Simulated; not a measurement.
**YbN, relaxed from a WC-type start to space group Amm2 (read at 0.02 Å): what the numbers say**

The computed numbers are results of PBE+U (U_eff = 6 eV on Yb 4f), scalar-relativistic (collinear spin) in a plane-wave PAW code at 420 eV, Γ-centred 10×10×10 mesh, 0.05 eV Gaussian smearing; PAW files: the program's generated set soft_2.

This is a trial structure; measured cells of the compound in the Crystallography Open Database are in space group Fm-3m (rock salt).

The relaxed structure (symmetry read at 0.01 Å). Symmetry: Amm2, No. 38, orthorhombic system. Conventional cell: a = 2.993 Å, b = 3.283 Å, c = 5.723 Å, α = 90.00°, β = 90.00°, γ = 90.00°. Yb (site symmetry mm2) is surrounded by 6 N at 2.41 to 2.42 Å. Around N (site symmetry mm2) lie 6 Yb at 2.41 to 2.42 Å. (Shells end 15 % past the nearest neighbour.)

Results at this level of theory:

- Volume: 14.06 Å³/atom
- Band gap: zero (metallic)
- Density of states at the Fermi level: about 0.01 states/(eV·atom) (so small a value isn't resolved on this mesh)
- Magnetic state: ferromagnetic
- Site spin moments: Yb 0.94 μB
- Spin moment of the cell: 0.99 μB
- Bader charges: Yb 1.78; N -1.78 e
- f electrons (orthogonalised atomic orbitals): Yb 13.07
- Bulk modulus (Birch–Murnaghan): 145 GPa
- Pressure derivative B0′: 4.9

Formal charges Yb³⁺, N³⁻ leave Yb³⁺ with an open 4f¹³ shell. The run still finds no gap: within 0.1 eV of the Fermi level the projected states are 94 % Yb 4f.

Hund's first rule gives Yb³⁺ with 13 f electrons 1 unpaired spin, a spin moment of 1 μB; the run has 0.94 μB on Yb (atomic spheres) and 13.07 f electrons on orthogonalised orbitals. The moment is close to the ion's, so in this run the shell is localised and nearly fully polarised. Without spin–orbit coupling the orbital moment, which adds to the spin in such a shell (free ion: L = 3 beside 2S = 1), is missing, so this isn't the moment that neutrons would see.

Task: How ionic is it?

Result: Bader charges against formal ones: Yb +1.78 (+3), N −1.78 (−3). The cations give up 59 % of the formal charge; Bader charges stay under formal ones because the anions' density reaches into the cations' basins, the more so the higher the formal charge and the softer the anion.

Task: How stiff is it, in energy terms?

Result: B0·V0 = 145.0 GPa × 14.04 Å³ = 12.71 eV/atom sets the scale: near the minimum ΔE ≈ ½ B0 V0 x², with x = V/V0 − 1, and a pressure of 1.5 GPa squeezes the volume by about 1 %. At the ends of the curve: x = −5.4 % predicts 18.6 meV/atom and the run gives 20.7; x = +10.1 % predicts 65.0 meV/atom and the run gives 53.7. Compression costs more and expansion less than the parabola says, since the crystal stiffens as it shrinks; B0′ measures that.

With a Hubbard U or exact exchange the result depends on the state in which the open shell ends, and a lower one can't be excluded. For elements this heavy, spin–orbit coupling would shift levels and gaps; it isn't included here. Site moments are of spin, integrated over atomic spheres. The moments were started parallel, and the real magnetic order may be another.

Cost: 8 of the runs behind this (inputs of 2 atoms) took 49 s to 2 min of wall time each (median 86 s), on 2 threads of Arm Neoverse V2. Launch command: `dft run input.yaml --threads 2 --pin off --max-ram 2662MiB --backend cpu --events-out ev --progress --plain --runs-dir out`. The hosts were shared, so the times are rough. The program was a development build.
